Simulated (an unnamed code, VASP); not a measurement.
**ZrS2 in VASP and in the unnamed code**

```
Zr S
1.0
     0.00000    3.12836    3.12836
     3.12836    0.00000    3.12836
     3.12836    3.12836    0.00000
Zr S
1 2
Direct
  0.00000 0.00000 0.00000
  0.25000 0.25000 0.25000
  0.75000 0.75000 0.75000
```

The cell was built by a generator and needn't be a form met in nature.

Alike in both runs: task single point; functional PBE; k mesh 8 × 8 × 8; occupations fermi-dirac, width 0.02 eV; no spin polarisation.

|  | VASP | unnamed code |
| --- | --- | --- |
| version | VASP 6.6.1 | unnamed code |
| potentials or method | VASP PAW PBE potentials, release 64 (Zr_sv, S) | plane waves, PAW |
| plane-wave cutoff (eV) | 520 | 420 |
| valence electrons in the cell | 24 | 24 |

|  | VASP | unnamed code | unnamed code less VASP |
| --- | --- | --- | --- |
| pressure (GPa) | 0.3 | 0.3 | +0.05 |

The functional is the same, so the differences come from potentials, cutoffs and numerics.

Cost of the runs:

- unnamed code: 2.9 s of wall time on 2 threads of an Arm Neoverse N1, started by `dft run input.yaml --threads 2 --pin off --max-ram 2211MiB --backend cpu --events-out ev --progress --plain --runs-dir out`.

Each run was timed once on a shared host, so it is rough. A time includes anything else that the run computed. The unnamed code was a development build. These times show the scale of the cost.
